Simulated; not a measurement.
Method: DFT PBE, scalar-relativistic, plane waves, PAW. All cells share a 420 eV cutoff and Γ-centred k meshes spaced at most about 0.3 Å⁻¹ (about 0.25 or finer for metals, 2π included). No spin polarisation.

All energies are static (0 K, no zero-point motion).

**Question.** Order these relaxed structures of Nb3B by energy, lowest first, with the energy over the lowest of them.
1. Space group Im-3m (No. 229), cubic, a = 5.129 Å. Around Nb lie 2 B at 2.56 Å and 4 Nb at 2.56 Å; B has 6 Nb at 2.56 Å.
2. Space group Pm-3m (No. 221), cubic, a = 3.927 Å. Nb is surrounded by 4 B at 2.78 Å and 8 Nb at 2.78 Å; around B lie 12 Nb at 2.78 Å.
3. Space group Fm-3m (No. 225), cubic, a = 6.255 Å. Around Nb on a site of symmetry m-3m lie 8 Nb at 2.71 Å and 6 B at 3.13 Å; Nb on a site of symmetry -43m has 4 B at 2.71 Å, 4 Nb at 2.71 Å and 6 Nb at 3.13 Å; B has 8 Nb at 2.71 Å and 6 Nb at 3.13 Å.

**Answer.** 2 (0 meV/atom), 3 (123 meV/atom), 1 (752 meV/atom). Forms: cell 2 Cu3Au (L1_2) type, Pm-3m; cell 3 BiF3 (D0_3) type, Fm-3m; cell 1 Im-3m. Counting Nb atoms around B (those within 1.25 times the shortest such distance or 1.15 times the sum of covalent radii; a plus sign parts nearer from farther groups): cell 2 has B 12; cell 3 has B 8+6; cell 1 has B 6. All come from invented guesses. The lowest form computed isn't among them: it has Nb and B ordered on bcc sites, space group P4/mmm (No. 123), 15.2 Å³/atom and lies 84 meV/atom below the best shown. Even the lowest of the cells shown lies +0.26 eV/atom against the elements.

Cells relaxed within their symmetry can be saddle points. Some candidate types were left out of the draw beforehand, so a known form may be missing.
